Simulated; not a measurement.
The calculation used an electronic-structure code, DFT PBE, scalar-relativistic, plane waves, PAW. Settings: cutoff 420 eV, Γ-centred meshes spaced at most about 0.3 Å⁻¹, and about 0.25 Å⁻¹ or finer for metals (2π included), Gaussian smearing. No spin polarisation.

Temperature and zero-point effects are left out.

Two relaxed structures of Si2B3:

1.

```xyz
5
Lattice="3.0708 0.0000 0.0000 -1.5354 2.6594 0.0000 0.0000 0.0000 5.7861" Properties=species:S:1:pos:R:3 pbc="T T T"
Si    1.5354    0.8865    4.6912
Si    0.0000    1.7729    1.0949
B     0.0000    0.0000    0.0000
B     0.0000    1.7729    3.0598
B     1.5354    0.8865    2.7263
```

2.

```xyz
5
Lattice="1.4910 0.8608 5.9377 -1.4910 0.8608 5.9377 0.0000 -1.7217 5.9377" Properties=species:S:1:pos:R:3 pbc="T T T"
Si    0.0000    0.0000    7.1444
Si    0.0000    0.0000   10.6687
B     0.0000    0.0000    0.0000
B     0.0000    0.0000    3.1139
B     0.0000    0.0000   14.6992
```

Problem. Which is lower in energy, and by how much?

Solution. Cell 1 is lower, by 159 meV/atom. Cell 1 has space group P-3m1 (No. 164), 9.5 Å³/atom and no gap on its mesh; cell 2 has space group R-3m (No. 166), 9.1 Å³/atom and no gap. Counting B atoms around Si (those within 1.25 times the shortest such distance or 1.15 times the sum of covalent radii; a plus sign parts nearer from farther groups), cell 1 has Si 4+3 and cell 2 has Si 3+6. Cell 1 and cell 2 both hold B–B nets. The lower one is the more open, so pressure narrows the difference. Even the lower one lies +0.31 eV/atom against the reference forms of the elements (uncorrected), so neither is stable at this level. In cell 1, Si is surrounded by 1 B at 1.96 Å, 3 B at 2.08 Å and 3 B at 2.41 Å; around B on a site of symmetry -3m lie 6 Si at 2.08 Å; B on a site of symmetry 3m has 3 B at 1.80 Å, 1 Si at 1.96 Å and 3 Si at 2.41 Å. In cell 2, Si has 3 B at 2.10 Å, 3 B at 2.36 Å and 3 B at 2.57 Å; around B on a site of symmetry -3m lie 6 Si at 2.10 Å; B on a site of symmetry 3m has 3 B at 1.75 Å, 3 Si at 2.36 Å and 3 Si at 2.57 Å. Both come from invented guesses.

Cells relaxed within their symmetry can be saddle points.
